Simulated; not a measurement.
# Energy ranking of Mo3As structures

Theory: DFT PBE, scalar-relativistic, plane waves, PAW. All cells share a 420 eV cutoff and Γ-centred k meshes spaced at most about 0.3 Å⁻¹ (about 0.25 or finer for metals, 2π included). No spin polarisation.

Formation energies are uncorrected and refer to the elements' standard structures at the same level.

These are static total energies at zero pressure. Only the structures computed here compete, so a lower one can exist. The k mesh leaves some 4 meV/atom of noise in the energy of each metallic cell. The reference form of As is held partly by dispersion forces, which this level lacks.

Invented guesses were relaxed alike, and ends that match in structure were merged. ΔE counts from the first row. Coordination counts Mo atoms around As (those within 1.25 times the shortest such distance or 1.15 times the sum of covalent radii; a plus sign parts nearer from farther groups). The ends were matched against large subsets of the Crystallography Open Database and the Materials Project, so a missing match doesn't prove that a structure is unreported.

| # | reached from | type and space group | atoms | Å³/atom | coordination | ΔE (meV/atom) | gap on mesh (eV) | in databases |
| --- | --- | --- | --- | --- | --- | --- | --- | --- |
| 1 | A15 type (Pm-3n) | A15, Pm-3n (No. 223) | 8 | 15.3 | As 12 | 0 | 0.00 | no match |
| 2 | MoRh3 type (P6_3/mmc) | Ni3Sn (D0_19), P6_3/mmc (No. 194) | 8 | 15.4 | As 12 | 136 | 0.00 | no match |
| 3 | Cu3Pd type (P4/mmm) | P4/mmm (No. 123) | 4 | 15.5 | As 8+4 | 187 | 0.00 | no match |
| 4 | BiF3 (D0_3) type (Fm-3m) | BiF3 (D0_3), Fm-3m (No. 225) | 4 | 15.4 | As 8+6 | 222 | 0.00 | no match |
| 5 | Cu3Au (L1_2) type (Pm-3m) | Cu3Au (L1_2), Pm-3m (No. 221) | 4 | 15.5 | As 12 | 317 | 0.00 | no match |
| 6 | ZrCl3 type (P6_3/mcm) | P6_3/mcm (No. 193) | 8 | 16.3 | As 6 | 593 | 0.00 | no match |
| 7 | random cell | P-6m2 (No. 187) | 4 | 17.6 | As 2 | 600 | 0.00 | no match |
| 8 | random cell | Im-3m (No. 229) | 4 | 17.6 | As 6 | 951 | 0.00 | no match |

The lowest: Space group Pm-3n (No. 223), cubic, a = 4.960 Å. Mo has 2 Mo at 2.48 Å, 4 As at 2.77 Å and 8 Mo at 3.04 Å; As is surrounded by 12 Mo at 2.77 Å. Its energy over the elements is −0.01 eV/atom. The formation energy is too near zero to say whether this cell lies below the elements. An observed structure of this formula, if there is one, may be missing.

```cif
data_structure
_symmetry_space_group_name_H-M 'Pm-3n'
_symmetry_Int_Tables_number 223
_cell_length_a 4.9603
_cell_length_b 4.9603
_cell_length_c 4.9603
_cell_angle_alpha 90.000
_cell_angle_beta 90.000
_cell_angle_gamma 90.000
_cell_volume 122.05
loop_
_atom_site_label
_atom_site_type_symbol
_atom_site_symmetry_multiplicity
_atom_site_Wyckoff_symbol
_atom_site_fract_x
_atom_site_fract_y
_atom_site_fract_z
_atom_site_occupancy
Mo1 Mo 6 c 0.00000 0.50000 0.25000 1
As1 As 2 a 0.00000 0.00000 0.00000 1
```

The second: Space group P6_3/mmc (No. 194), hexagonal, a = 5.455 Å, c = 4.776 Å. Mo has 8 Mo at 2.72–2.86 Å and 4 As at 2.73–2.86 Å; As has 12 Mo at 2.73–2.86 Å. Counting Mo atoms around As, the first and the second both have As 12. Cells relaxed within their symmetry can be saddle points.

Space group P6_3/mmc (No. 194). a = 5.455 Å, b = 5.455 Å, c = 4.776 Å, α = 90.00°, β = 90.00°, γ = 120.00°
| atom | site | symmetry | x | y | z |
| --- | --- | --- | --- | --- | --- |
| Mo | 6h | mm2 | 0.8331 | 0.6663 | 0.2500 |
| As | 2c | -6m2 | 0.3333 | 0.6667 | 0.2500 |

Some candidate types were left out of the draw beforehand, so a known form may be missing.
